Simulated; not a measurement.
**Rutile alloy of SnO2 and TiO2 (18 of 24 Sn sites exchanged), 72 atoms**

PAW, plane waves. PBEsol relaxation of cell lengths and atoms (angles held) at the single k point (½, ½, ½); single points on the relaxed atoms at the Γ point alone, onto which points of the small cell's zone fold. Arrangement: random. No spin–orbit coupling unless named.

Relaxed structure:

```yaml
crystal:
  lattice:
    - [9.30396, 0.00000, 0.00000]
    - [0.00000, 9.31083, 0.00000]
    - [0.00000, 0.00000, 9.01187]
  atoms:
    - { symbol: Sn, position: [0.00004, 0.00034, 0.00431] }
    - { symbol: Sn, position: [0.00337, 0.99838, 0.66165] }
    - { symbol: Sn, position: [0.49846, 0.49970, 0.00095] }
    - { symbol: Sn, position: [0.25025, 0.74926, 0.16801] }
    - { symbol: Sn, position: [0.74756, 0.25240, 0.83322] }
    - { symbol: Sn, position: [0.74787, 0.74847, 0.83203] }
    - { symbol: Ti, position: [0.00402, 0.01328, 0.33437] }
    - { symbol: Ti, position: [0.99422, 0.50651, 0.00656] }
    - { symbol: Ti, position: [0.00632, 0.50190, 0.33373] }
    - { symbol: Ti, position: [0.00407, 0.48631, 0.66839] }
    - { symbol: Ti, position: [0.48933, 0.01004, 0.99468] }
    - { symbol: Ti, position: [0.49240, 0.99741, 0.33316] }
    - { symbol: Ti, position: [0.51053, 0.99914, 0.65813] }
    - { symbol: Ti, position: [0.49948, 0.49616, 0.33982] }
    - { symbol: Ti, position: [0.50040, 0.50785, 0.65834] }
    - { symbol: Ti, position: [0.24612, 0.25293, 0.16734] }
    - { symbol: Ti, position: [0.25909, 0.25267, 0.50087] }
    - { symbol: Ti, position: [0.25067, 0.25323, 0.82985] }
    - { symbol: Ti, position: [0.24680, 0.75143, 0.50852] }
    - { symbol: Ti, position: [0.25198, 0.74853, 0.82742] }
    - { symbol: Ti, position: [0.74632, 0.25262, 0.17279] }
    - { symbol: Ti, position: [0.74864, 0.25121, 0.49000] }
    - { symbol: Ti, position: [0.73789, 0.76301, 0.17595] }
    - { symbol: Ti, position: [0.76214, 0.73942, 0.49030] }
    - { symbol: O, position: [0.15580, 0.15775, 0.00064] }
    - { symbol: O, position: [0.15250, 0.15639, 0.33421] }
    - { symbol: O, position: [0.15926, 0.15539, 0.66585] }
    - { symbol: O, position: [0.15302, 0.64668, 0.99134] }
    - { symbol: O, position: [0.15057, 0.64717, 0.34398] }
    - { symbol: O, position: [0.15263, 0.65292, 0.66470] }
    - { symbol: O, position: [0.64693, 0.15251, 0.01078] }
    - { symbol: O, position: [0.65094, 0.15426, 0.33496] }
    - { symbol: O, position: [0.64992, 0.15111, 0.65561] }
    - { symbol: O, position: [0.65244, 0.65412, 0.01060] }
    - { symbol: O, position: [0.65313, 0.65081, 0.33361] }
    - { symbol: O, position: [0.64781, 0.65108, 0.65458] }
    - { symbol: O, position: [0.34295, 0.34471, 0.00088] }
    - { symbol: O, position: [0.34895, 0.34540, 0.33370] }
    - { symbol: O, position: [0.34640, 0.34849, 0.66602] }
    - { symbol: O, position: [0.35051, 0.84934, 0.99144] }
    - { symbol: O, position: [0.35251, 0.84896, 0.34361] }
    - { symbol: O, position: [0.34429, 0.84814, 0.66478] }
    - { symbol: O, position: [0.84958, 0.34919, 0.01096] }
    - { symbol: O, position: [0.84532, 0.34926, 0.33477] }
    - { symbol: O, position: [0.85238, 0.34752, 0.65568] }
    - { symbol: O, position: [0.84449, 0.84546, 0.01061] }
    - { symbol: O, position: [0.84451, 0.84705, 0.33402] }
    - { symbol: O, position: [0.84706, 0.84359, 0.65548] }
    - { symbol: O, position: [0.09977, 0.40270, 0.16964] }
    - { symbol: O, position: [0.09982, 0.40161, 0.50041] }
    - { symbol: O, position: [0.09721, 0.39922, 0.82988] }
    - { symbol: O, position: [0.09781, 0.90417, 0.17893] }
    - { symbol: O, position: [0.10204, 0.89952, 0.48723] }
    - { symbol: O, position: [0.10077, 0.89523, 0.83390] }
    - { symbol: O, position: [0.59848, 0.39929, 0.17767] }
    - { symbol: O, position: [0.59589, 0.40266, 0.50013] }
    - { symbol: O, position: [0.59650, 0.40753, 0.82293] }
    - { symbol: O, position: [0.59362, 0.90356, 0.17082] }
    - { symbol: O, position: [0.59446, 0.90517, 0.49968] }
    - { symbol: O, position: [0.59371, 0.91041, 0.83086] }
    - { symbol: O, position: [0.39792, 0.09509, 0.16769] }
    - { symbol: O, position: [0.40166, 0.09976, 0.49901] }
    - { symbol: O, position: [0.40370, 0.10224, 0.83418] }
    - { symbol: O, position: [0.40253, 0.59452, 0.17866] }
    - { symbol: O, position: [0.40146, 0.59565, 0.49764] }
    - { symbol: O, position: [0.40160, 0.60124, 0.82303] }
    - { symbol: O, position: [0.89919, 0.10165, 0.17837] }
    - { symbol: O, position: [0.89987, 0.10132, 0.49024] }
    - { symbol: O, position: [0.89885, 0.09600, 0.83182] }
    - { symbol: O, position: [0.90954, 0.59653, 0.16861] }
    - { symbol: O, position: [0.90311, 0.59480, 0.49836] }
    - { symbol: O, position: [0.90442, 0.58848, 0.83322] }
```

Question: What are the mean bond lengths by pair (pairs within 1.2 times the sum of covalent radii, less contacts 15 % beyond the pair's median; cation–cation pairs of compounds aside; long ionic contacts are cut short by that bound)?

Answer: O–Sn 2.050 ± 0.018 Å (standard deviation, 36 bonds); O–Ti 1.967 ± 0.066 Å (standard deviation, 108 bonds).

Question: What gap lies between the top filled and the lowest empty level in the single points?

Answer: HSE06 3.62 eV (4.9 min on 7 threads of Neoverse-V2); r²SCAN 2.41 eV (27 s on 7 threads of Neoverse-V2).
